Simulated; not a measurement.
**TiSb, one cell by several methods**

```xyz
4
Lattice="4.7741 0.0000 0.0000 -2.3871 4.1345 0.0000 0.0000 0.0000 5.4874" Properties=species:S:1:pos:R:3 pbc="T T T"
Ti    0.0000    2.7563   -0.3402
Ti    2.3871    1.3782    2.4035
Sb    0.0000    2.7563    2.4035
Sb    2.3871    1.3782    5.1471
```

Atom numbers follow the list: Ti1, Ti2, Sb3, Sb4.

The cell was built from the wurtzite type and relaxed in the same program, and has space group P6_3/mmc; it needn't be a known or the stable phase. The relaxation left the symmetry of that type.

Spin–orbit coupling is left out, though it moves levels of the heavy atoms by tenths of an eV or more.

Levels of theory: DFT, PBE, PAW with the program's default frozen-core files, scalar-relativistic; DFT, PBE, all-electron LAPW, scalar-relativistic.

For PAW: a Γ-centred 10×10×6 k mesh, Fermi–Dirac smearing of 0.05 eV, cutoff 420 eV, no spin polarisation. LAPW targets a basis error of 0.5 meV/atom. The runs share mesh, smearing and spin set-up. Plane-wave (PAW) pressures include the program's estimate of the Pulay term.

Stress and pressure are positive in compression.

Levels count from the Fermi level.

PAW results:

```tsv
quantity	PAW
pressure (GPa)	0.01
highest filled level at L (eV)	-2.168
lowest empty level at L (eV)	0.101
highest filled level at Γ (eV)	-0.388
lowest empty level at Γ (eV)	0.063
highest filled level at H (eV)	-0.130
lowest empty level at H (eV)	0.709
```

Problem. What does LAPW (all electrons) give for the same quantities?

Solution. 
```json
{"quantity": "pressure (GPa)", "LAPW": "0.00"}
{"quantity": "highest filled level at L (eV)", "LAPW": "-2.168"}
{"quantity": "lowest empty level at L (eV)", "LAPW": "0.101"}
{"quantity": "highest filled level at Γ (eV)", "LAPW": "-0.388"}
{"quantity": "lowest empty level at Γ (eV)", "LAPW": "0.063"}
{"quantity": "highest filled level at H (eV)", "LAPW": "-0.130"}
{"quantity": "lowest empty level at H (eV)", "LAPW": "0.709"}
```

Of two timed runs behind this (inputs of 4 atoms), the shorter needed 73 s of wall time and the longer 2.4 min, on one thread (processor not recorded). Launch command: `dft run input.yaml --threads 1 --pin off --max-ram 3072MiB --backend cpu --events-out ev --progress --plain --runs-dir out`. The program was a development build.
